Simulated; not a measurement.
**Structure optimisation: chromium, omega (AlB2-type)**

All numbers below come from an electronic-structure code, DFT, PBE, plane waves (420 eV) with PAW, scalar-relativistic.

k-point mesh 9×9×13, Fermi-Dirac smearing 0.1 eV, no spin polarisation. Cell and atoms relax.

Starting structure:

```cif
data_structure
_symmetry_space_group_name_H-M 'P 1'
_symmetry_Int_Tables_number 1
_cell_length_a 4.0771
_cell_length_b 4.0771
_cell_length_c 2.4992
_cell_angle_alpha 90.000
_cell_angle_beta 90.000
_cell_angle_gamma 120.000
_cell_volume 35.98
loop_
_atom_site_label
_atom_site_type_symbol
_atom_site_fract_x
_atom_site_fract_y
_atom_site_fract_z
_atom_site_occupancy
Cr1 Cr 0.00000 0.00000 0.00000 1
Cr2 Cr 0.33333 0.66667 0.50000 1
Cr3 Cr 0.66667 0.33333 0.50000 1
```

Q: The pressure at the start is -1.3 GPa. By how much does the volume change?

A: From 11.99 to 11.85 Å³ per atom, -1.2 %. The final cell has a = 4.234 Å, c = 2.290 Å (c/a = 0.541).

Q: How much energy does the relaxation gain?

A: 111.2 meV per atom.

Spin polarisation is off here; a magnetic state may lie lower.

The PBE relaxation behind this (3 atoms in its input) took 52 s on one thread (processor not recorded). The program was a development build.
